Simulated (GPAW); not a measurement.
## C(111), 5 bilayers, H below, Cl above: work function by functional and basis

How far do functional and basis move the work function of C(111), 5 bilayers, H below, Cl above?

Method: GPAW, PAW setups; slab in vacuum, relaxation, in the first sound run; inputs show where later runs differ, in GPAW 26.7.0.

## 1. The starting structure

The cell holds 12 atoms: 1 H, 10 C and 1 Cl. Cell: a = 2.524 Å, b = 2.524 Å, c = 29.630 Å, α = 90.0°, β = 90.0°, γ = 120.0°. Vacuum lies along c.

## 2. Relaxation

The atoms are relaxed first, since the surface dipole, and with it the work function, follows the positions of the outer layers.

File run.py:

```python
import json
import numpy as np
from ase import Atoms
from ase.constraints import FixAtoms
from ase.optimize import BFGS
from gpaw import GPAW, PW

slab = Atoms(
    ['H', 'C', 'C', 'C', 'C', 'C', 'C', 'C', 'C', 'C', 'C', 'Cl'],
    positions=[
        [0.00000, 0.00000, 9.00000],
        [0.00000, 0.00000, 10.10000],
        [0.00000, 1.45745, 10.61529],
        [0.00000, 1.45745, 12.16114],
        [1.26219, 0.72872, 12.67643],
        [1.26219, 0.72872, 14.22228],
        [0.00000, 0.00000, 14.73757],
        [0.00000, 0.00000, 16.28342],
        [0.00000, 1.45745, 16.79871],
        [0.00000, 1.45745, 18.34456],
        [1.26219, 0.72872, 18.85985],
        [1.26219, 0.72872, 20.62985]],
    cell=[[2.52437, 0.0, 0.0], [-1.26219, 2.18617, 0.0], [0.0, 0.0, 29.62985]],
    pbc=[True, True, False])

slab.calc = GPAW(mode=PW(500), xc='PBE', kpts={'size': (14, 14, 1), 'gamma': True},
                 occupations={'name': 'fermi-dirac', 'width': 0.1}, nbands='160%',
                 convergence={'density': 1e-05}, maxiter=200,
                 poissonsolver={'dipolelayer': 'xy'},
                 symmetry={'tolerance': 1e-3}, txt='slab.txt')
result = {}
slab.set_constraint(FixAtoms([]))
path = []
opt = BFGS(slab, maxstep=0.2)
opt.attach(lambda: path.append((slab.get_potential_energy(), slab.positions.tolist(), slab.get_forces().tolist())))
result['relaxed'] = bool(opt.run(fmax=0.03, steps=40))
result['path'] = path
energy = slab.get_potential_energy()
fermi = slab.calc.get_fermi_level()
v = slab.calc.get_electrostatic_potential().mean((0, 1)) - fermi
n = slab.calc.get_pseudo_density().mean((0, 1))
L = slab.cell[2, 2]
z = np.arange(len(v)) * L / len(v)
low, high = slab.positions[:, 2].min(), slab.positions[:, 2].max()
below, above = np.interp([low - 6.8, high + 6.8], z, v)
slopes = [np.interp(x, z, np.gradient(v, z)) for x in (low - 6.8, high + 6.8)]
eps = np.array([[slab.calc.get_eigenvalues(k, s) for k in range(len(slab.calc.get_ibz_k_points()))]
                for s in range(slab.calc.get_number_of_spins())]) - fermi
top, bottom = eps[eps < 0].max(), eps[eps > 0].min()
dipole = slab.get_dipole_moment()[2]
print(f'energy {energy:.4f} eV, Fermi level {fermi:.4f} eV, dipole {dipole:.5f} e A')
print(f'potential 6.8 A off the faces, from the Fermi level: lower {below:.4f} eV, upper {above:.4f} eV')
print(f'slope of the potential there: lower {slopes[0]:.5f}, upper {slopes[1]:.5f} eV/A')
print(f'nearest levels on the mesh: {top:.4f} and {bottom:.4f} eV')
print('magnetic moment', round(slab.get_magnetic_moment(), 3))
result.update(energy=energy, fermi=fermi, dipole=dipole, below=below, above=above, slopes=slopes, edges=[top, bottom],
              z=z.tolist(), v=v.tolist(), n=n.tolist(), positions=slab.positions.tolist(),
              forces=slab.get_forces(apply_constraint=False).tolist(), moments=slab.get_magnetic_moments().tolist())
json.dump(result, open('result.json', 'w'))
```

Launch:

```sh
> OMP_NUM_THREADS=1 OPENBLAS_NUM_THREADS=1 python run.py
```

The log of the run:

```text
Step          Energy          fmax
BFGS:    0      -93.599774        1.041013
BFGS:    1      -93.615682        0.230379
BFGS:    2      -93.616609        0.096507
BFGS:    3      -93.616871        0.045533
BFGS:    4      -93.616982        0.036478
BFGS:    5      -93.617022        0.012680
energy -93.6064 eV, Fermi level 5.3112 eV, dipole -0.02211 e A
potential 6.8 A off the faces, from the Fermi level: lower 1.5943 eV, upper 2.3308 eV
slope of the potential there: lower -0.00285, upper 0.00032 eV/A
nearest levels on the mesh: -0.2574 and 0.0463 eV
magnetic moment 0.0
```

Wall time 18 min (1 thread of Arm Neoverse N1, shared host); peak memory 0.29 GiB.

The steps of the relaxation:

```tsv
step	energy less that of the first step (eV)	largest force (eV/Å)
1	0.0000	1.0410
2	-0.0154	0.2304
3	-0.0162	0.0965
4	-0.0165	0.0455
5	-0.0166	0.0365
6	-0.0166	0.0127
```

The atoms that moved most (Å):

```tsv
atom	dx	dy	dz	length
C2	0.000	0.000	0.014	0.014
C3	0.000	0.000	-0.013	0.013
C10	0.000	0.000	0.011	0.011
C11	0.000	0.000	-0.008	0.008
```

This step gave:

```yaml
dipole_along_the_normal: -0.02211 e·Å
levels_nearest_the_fermi_level_on_the_mesh: -0.2574, 0.04630 eV from the Fermi level
upper_work_function: 2.331 eV
lower_work_function: 1.594 eV
```

The electrostatic potential energy of an electron (without an applied field's), less the Fermi level, planar mean oscillates, so the rows of the table below give means over windows of 2.08 Å about each position, cut where the curve ends. Its maxima inside the range that stand out by 2 % of the span (Å: eV): 9.3: -3.03, 11.4: -4.29, 13.4: -4.54, 15.6: -4.82, 17.6: -4.91, 19.7: -3.93. Its minima: 9.0: -3.81, 10.5: -25.1, 12.3: -24.6, 14.6: -24.9, 16.4: -25.2, 18.5: -25.7, 20.6: -33.4.

Electrostatic potential energy of an electron (without an applied field's), less the Fermi level, planar mean against z; means over each step:

z (Å), electrostatic potential energy of an electron (without an applied field's), less the Fermi level, planar mean (eV) and a bar from the least value:
```
     1.04        1.6 #############################
     3.12        1.6 #############################
     5.20        1.5 #############################
     7.28        1.0 ############################
     9.36       -8.7 ############
    11.44      -15.0 ##
    13.52      -15.1 #
    15.60      -15.4 #
    17.68      -15.6 #
    19.76      -16.0 
    21.84       -3.1 #####################
    23.92        2.3 ##############################
    26.00        2.3 ##############################
    28.08        2.3 ##############################
```

The pseudo valence density, planar mean oscillates, so the rows of the table below give means over windows of 2.04 Å about each position, cut where the curve ends. Its maxima inside the range that stand out by 2 % of the span (Å: e/Å³): 10.4: 1.11, 12.4: 1.10, 14.4: 1.09, 16.5: 1.09, 18.5: 1.08, 20.9: 0.857. Its minima: 11.3: 0.397, 13.5: 0.396, 15.6: 0.393, 17.6: 0.387, 19.6: 0.360.

Pseudo valence density, planar mean against z; means over each step:

```tsv
z (Å)	pseudo valence density, planar mean (e/Å³)
3.06	6.0e-5
5.10	3.4e-4
7.14	0.00431
9.18	0.358
11.22	0.702
13.26	0.699
15.30	0.700
17.34	0.699
19.38	0.691
21.42	0.408
23.46	0.00178
25.50	5.1e-5
```

The relaxation lowered the energy of the cell by 0.0166 eV (energies extrapolated to zero smearing; the optimiser's log prints free energies). The largest force left on a free atom is 0.013 eV/Å.

## 3. The slab's potential

With the geometry fixed, the planar mean of the potential gives the vacuum level on each side.

This step: GPAW, PAW setups; slab in vacuum (GPAW 26.7.0).

Edit run.py of step 2 so:

```diff
@@ -3,4 +3,2 @@
 from ase import Atoms
-from ase.constraints import FixAtoms
-from ase.optimize import BFGS
 from gpaw import GPAW, PW
@@ -10,14 +8,14 @@
     positions=[
-        [0.00000, 0.00000, 9.00000],
-        [0.00000, 0.00000, 10.10000],
-        [0.00000, 1.45745, 10.61529],
-        [0.00000, 1.45745, 12.16114],
-        [1.26219, 0.72872, 12.67643],
-        [1.26219, 0.72872, 14.22228],
-        [0.00000, 0.00000, 14.73757],
-        [0.00000, 0.00000, 16.28342],
-        [0.00000, 1.45745, 16.79871],
-        [0.00000, 1.45745, 18.34456],
-        [1.26219, 0.72872, 18.85985],
-        [1.26219, 0.72872, 20.62985]],
+        [0.00000, 0.00000, 9.00452],
+        [-0.00000, 0.00000, 10.11381],
+        [0.00000, 1.45745, 10.60254],
+        [0.00000, 1.45745, 12.15709],
+        [1.26219, 0.72872, 12.67232],
+        [1.26219, 0.72872, 14.22100],
+        [0.00000, -0.00000, 14.73640],
+        [0.00000, 0.00000, 16.28492],
+        [0.00000, 1.45745, 16.79870],
+        [0.00000, 1.45745, 18.35510],
+        [1.26219, 0.72872, 18.85202],
+        [1.26219, 0.72872, 20.63057]],
     cell=[[2.52437, 0.0, 0.0], [-1.26219, 2.18617, 0.0], [0.0, 0.0, 29.62985]],
@@ -31,8 +29,2 @@
 result = {}
-slab.set_constraint(FixAtoms([]))
-path = []
-opt = BFGS(slab, maxstep=0.2)
-opt.attach(lambda: path.append((slab.get_potential_energy(), slab.positions.tolist(), slab.get_forces().tolist())))
-result['relaxed'] = bool(opt.run(fmax=0.03, steps=40))
-result['path'] = path
 energy = slab.get_potential_energy()
```

The log of the run:

```text
energy -93.6064 eV, Fermi level 5.3120 eV, dipole -0.02226 e A
potential 6.8 A off the faces, from the Fermi level: lower 1.5911 eV, upper 2.3314 eV
slope of the potential there: lower -0.00284, upper 0.00032 eV/A
nearest levels on the mesh: -0.2572 and 0.0469 eV
magnetic moment 0.0
```

The job ended after 8.3 min (1 thread; peak memory 0.28 GiB).

This step gave:

```yaml
dipole_along_the_normal: -0.02226 e·Å
levels_nearest_the_fermi_level_on_the_mesh: -0.2572, 0.04693 eV from the Fermi level
lower_work_function: 1.591 eV
```

The electrostatic potential energy of an electron (without an applied field's), less the Fermi level, planar mean oscillates, so the rows of the table below give means over windows of 2.08 Å about each position, cut where the curve ends. Its maxima inside the range that stand out by 2 % of the span (Å: eV): 9.3: -3.03, 11.4: -4.29, 13.4: -4.54, 15.6: -4.82, 17.6: -4.91, 19.7: -3.93. Its minima: 9.0: -3.81, 10.5: -25.1, 12.3: -24.6, 14.6: -24.9, 16.4: -25.2, 18.5: -25.7, 20.6: -33.4.

Table of electrostatic potential energy of an electron (without an applied field's), less the Fermi level, planar mean by z; means over each step:

```tsv
z (Å)	electrostatic potential energy of an electron (without an applied field's), less the Fermi level, planar mean (eV)
1.04	1.63
3.12	1.58
5.20	1.51
7.28	1.03
9.36	-8.68
11.44	-15.0
13.52	-15.1
15.60	-15.4
17.68	-15.6
19.76	-16.0
21.84	-3.13
23.92	2.29
26.00	2.33
28.08	2.33
```

The pseudo valence density, planar mean oscillates, so the rows of the table below give means over windows of 2.04 Å about each position, cut where the curve ends. Its maxima inside the range that stand out by 2 % of the span (Å: e/Å³): 10.4: 1.11, 12.4: 1.10, 14.4: 1.09, 16.5: 1.09, 18.5: 1.08, 20.9: 0.857. Its minima: 11.3: 0.397, 13.5: 0.396, 15.6: 0.393, 17.6: 0.387, 19.6: 0.360.

Pseudo valence density, planar mean against z; means over each step:

```tsv
z (Å)	pseudo valence density, planar mean (e/Å³)
3.06	6.0e-5
5.10	3.4e-4
7.14	0.00431
9.18	0.358
11.22	0.702
13.26	0.699
15.30	0.700
17.34	0.699
19.38	0.691
21.42	0.408
23.46	0.00178
25.50	5.1e-5
```

The potential is flat to 0.003 eV/Å where it is read, so the vacuum is wide enough.

## 4. OptPBE vdW: xc = "optPBE-vdW"

The same geometry under optPBE-vdW, to see how far the functional moves the levels against the vacuum (the van der Waals functionals take revPBE setups).

Edit run.py of step 3 so:

```diff
@@ -23,3 +23,3 @@
 
-slab.calc = GPAW(mode=PW(500), xc='PBE', kpts={'size': (14, 14, 1), 'gamma': True},
+slab.calc = GPAW(mode=PW(500), xc='optPBE-vdW', kpts={'size': (14, 14, 1), 'gamma': True},
                  occupations={'name': 'fermi-dirac', 'width': 0.1}, nbands='160%',
```

The log of the run:

```text
energy -115.0759 eV, Fermi level 5.0184 eV, dipole -0.02478 e A
potential 6.8 A off the faces, from the Fermi level: lower 1.9745 eV, upper 2.7972 eV
slope of the potential there: lower -0.00226, upper 0.00032 eV/A
nearest levels on the mesh: -0.2843 and 0.0448 eV
magnetic moment 0.0
```

Run time: 8.7 min. Hardware: 1 thread; peak memory 0.44 GiB.

This step gave:

```yaml
dipole_along_the_normal: -0.02478 e·Å
levels_nearest_the_fermi_level_on_the_mesh: -0.2843, 0.04480 eV from the Fermi level
upper_work_function: 2.797 eV
lower_work_function: 1.975 eV
```

The electrostatic potential energy of an electron (without an applied field's), less the Fermi level, planar mean oscillates, so the rows of the table below give means over windows of 2.08 Å about each position, cut where the curve ends. Its maxima inside the range that stand out by 2 % of the span (Å: eV): 11.4: -4.20, 13.4: -4.46, 15.6: -4.76, 17.6: -4.86, 19.7: -3.89. Its minima: 10.5: -24.9, 12.3: -24.4, 14.6: -24.7, 16.4: -25.0, 18.5: -25.5, 20.6: -33.2.

Electrostatic potential energy of an electron (without an applied field's), less the Fermi level, planar mean against z; means over each step:

```tsv
z (Å)	electrostatic potential energy of an electron (without an applied field's), less the Fermi level, planar mean (eV)
1.04	2.01
3.12	1.97
5.20	1.90
7.28	1.43
9.36	-8.44
11.44	-14.9
13.52	-15.0
15.60	-15.3
17.68	-15.5
19.76	-15.9
21.84	-2.86
23.92	2.73
26.00	2.79
28.08	2.80
```

The pseudo valence density, planar mean oscillates, so the rows of the table below give means over windows of 2.04 Å about each position, cut where the curve ends. Its maxima inside the range that stand out by 2 % of the span (Å: e/Å³): 10.4: 1.11, 12.4: 1.10, 14.4: 1.10, 16.5: 1.09, 18.5: 1.09, 20.9: 0.857. Its minima: 11.3: 0.395, 13.5: 0.394, 15.6: 0.390, 17.6: 0.384, 19.6: 0.356.

Table of pseudo valence density, planar mean by z; means over each step:

```tsv
z (Å)	pseudo valence density, planar mean (e/Å³)
3.06	5.5e-5
5.10	3.2e-4
7.14	0.00451
9.18	0.357
11.22	0.702
13.26	0.699
15.30	0.700
17.34	0.699
19.38	0.691
21.42	0.408
23.46	0.00209
25.50	8.3e-5
```

Force by atom:

```tsv
atom	x (eV/Å)	y (eV/Å)	z (eV/Å)	size
H1	0.000	0.000	-0.039	0.039
C2	0.000	0.000	-0.118	0.118
C3	0.000	0.000	0.017	0.017
C4	0.000	0.000	0.009	0.009
C5	0.000	0.000	-0.003	0.003
C6	0.000	0.000	-0.012	0.012
C7	0.000	0.000	-0.012	0.012
C8	0.000	0.000	-0.010	0.010
C9	0.000	0.000	-0.009	0.009
C10	0.000	0.000	-0.010	0.010
C11	0.000	0.000	-0.078	0.078
Cl12	0.000	0.000	0.264	0.264
```

The upper face's work function is 2.797 eV, against 2.331 eV in the first plane-wave PBE run at this geometry.

## 5. Self-consistent run: xc = "RPBE"

The same geometry under RPBE, to see how far the functional moves the levels against the vacuum.

Edit run.py of step 4 so:

```diff
@@ -23,3 +23,3 @@
 
-slab.calc = GPAW(mode=PW(500), xc='optPBE-vdW', kpts={'size': (14, 14, 1), 'gamma': True},
+slab.calc = GPAW(mode=PW(500), xc='RPBE', kpts={'size': (14, 14, 1), 'gamma': True},
                  occupations={'name': 'fermi-dirac', 'width': 0.1}, nbands='160%',
```

The log of the run:

```text
energy -88.3615 eV, Fermi level 5.4047 eV, dipole -0.02033 e A
potential 6.8 A off the faces, from the Fermi level: lower 1.5598 eV, upper 2.2376 eV
slope of the potential there: lower -0.00412, upper 0.00051 eV/A
nearest levels on the mesh: -0.2487 and 0.0343 eV
magnetic moment 0.0
```

Wall time 6.7 min (1 thread); peak memory 0.28 GiB.

Numbers from this step:

- dipole along the normal: -0.02033 e·Å
- levels nearest the Fermi level on the mesh: -0.2487, 0.03428 eV from the Fermi level
- upper work function: 2.238 eV
- lower work function: 1.560 eV

The upper face's work function is 2.238 eV, against 2.331 eV in the first plane-wave PBE run at this geometry.

## 6. Self-consistent run: xc = "revPBE"

The same geometry under revPBE, to see how far the functional moves the levels against the vacuum.

Edit run.py of step 5 so:

```diff
@@ -23,3 +23,3 @@
 
-slab.calc = GPAW(mode=PW(500), xc='RPBE', kpts={'size': (14, 14, 1), 'gamma': True},
+slab.calc = GPAW(mode=PW(500), xc='revPBE', kpts={'size': (14, 14, 1), 'gamma': True},
                  occupations={'name': 'fermi-dirac', 'width': 0.1}, nbands='160%',
```

The log of the run:

```text
energy -89.1431 eV, Fermi level 5.4361 eV, dipole -0.01958 e A
potential 6.8 A off the faces, from the Fermi level: lower 1.5213 eV, upper 2.1755 eV
slope of the potential there: lower -0.00610, upper 0.00075 eV/A
nearest levels on the mesh: -0.2399 and 0.0256 eV
magnetic moment 0.0
```

Elapsed: 5.9 min, on 1 thread; peak memory 0.28 GiB.

This step gave:

- dipole along the normal: -0.01958 e·Å
- levels nearest the Fermi level on the mesh: -0.2399, 0.02558 eV from the Fermi level
- upper work function: 2.176 eV
- lower work function: 1.521 eV

The electrostatic potential energy of an electron (without an applied field's), less the Fermi level, planar mean oscillates, so the rows of the table below give means over windows of 2.08 Å about each position, cut where the curve ends. Its maxima inside the range that stand out by 2 % of the span (Å: eV): 9.3: -3.15, 11.4: -4.43, 13.4: -4.66, 15.6: -4.94, 17.6: -5.03, 19.7: -4.01. Its minima: 9.0: -3.93, 10.5: -25.3, 12.3: -24.7, 14.6: -25.0, 16.4: -25.3, 18.5: -25.8, 20.6: -33.4.

Electrostatic potential energy of an electron (without an applied field's), less the Fermi level, planar mean against z; means over each step:

```tsv
z (Å)	electrostatic potential energy of an electron (without an applied field's), less the Fermi level, planar mean (eV)
1.04	1.55
3.12	1.51
5.20	1.40
7.28	0.879
9.36	-8.81
11.44	-15.2
13.52	-15.3
15.60	-15.5
17.68	-15.7
19.76	-16.1
21.84	-3.24
23.92	2.12
26.00	2.17
28.08	2.18
```

The upper face's work function is 2.176 eV, against 2.331 eV in the first plane-wave PBE run at this geometry.

## 7. Self-consistent run: xc = "vdW-DF2"

The same geometry under vdW-DF2, to see how far the functional moves the levels against the vacuum (the van der Waals functionals take revPBE setups).

Edit run.py of step 6 so:

```diff
@@ -23,3 +23,3 @@
 
-slab.calc = GPAW(mode=PW(500), xc='revPBE', kpts={'size': (14, 14, 1), 'gamma': True},
+slab.calc = GPAW(mode=PW(500), xc='vdW-DF2', kpts={'size': (14, 14, 1), 'gamma': True},
                  occupations={'name': 'fermi-dirac', 'width': 0.1}, nbands='160%',
```

The log of the run:

```text
energy -191.0878 eV, Fermi level 4.7907 eV, dipole -0.02665 e A
potential 6.8 A off the faces, from the Fermi level: lower 2.2754 eV, upper 3.1600 eV
slope of the potential there: lower -0.00775, upper 0.00548 eV/A
nearest levels on the mesh: -0.2704 and 0.0452 eV
magnetic moment 0.0
```

It took 16 min on 1 thread; peak memory 0.44 GiB.

Numbers from this step:

```yaml
dipole_along_the_normal: -0.02665 e·Å
levels_nearest_the_fermi_level_on_the_mesh: -0.2704, 0.04519 eV from the Fermi level
upper_work_function: 3.160 eV
lower_work_function: 2.275 eV
```

The electrostatic potential energy of an electron (without an applied field's), less the Fermi level, planar mean oscillates, so the rows of the table below give means over windows of 2.08 Å about each position, cut where the curve ends. Its maxima inside the range that stand out by 2 % of the span (Å: eV): 11.4: -4.24, 13.4: -4.50, 15.6: -4.81, 17.6: -4.92, 19.7: -3.96. Its minima: 10.5: -24.6, 12.2: -24.1, 14.6: -24.5, 16.4: -24.7, 18.5: -25.3, 20.6: -33.0.

The electrostatic potential energy of an electron (without an applied field's), less the Fermi level, planar mean by z; means over each step:

z (Å), electrostatic potential energy of an electron (without an applied field's), less the Fermi level, planar mean (eV) and a bar from the least value:
```
     1.04        2.3 #############################
     3.12        2.3 #############################
     5.20        2.2 ############################
     7.28        1.7 ############################
     9.36       -8.2 ############
    11.44      -14.8 ##
    13.52      -14.9 #
    15.60      -15.2 #
    17.68      -15.4 #
    19.76      -15.8 
    21.84       -2.6 #####################
    23.92        3.1 ##############################
    26.00        3.1 ##############################
    28.08        3.2 ##############################
```

The upper face's work function is 3.160 eV, against 2.331 eV in the first plane-wave PBE run at this geometry.

[end of part 1 of 2]

[Logs are printed without paths, hosts, clocks, repeated set-up lines and the standing remarks that a program may print on its own settings, such as how far it seeks lower states.]

[Hosts, paths, dates, database ids (printed as entryN), source tags and the programs' standing remarks are cut or masked in the printed files.]
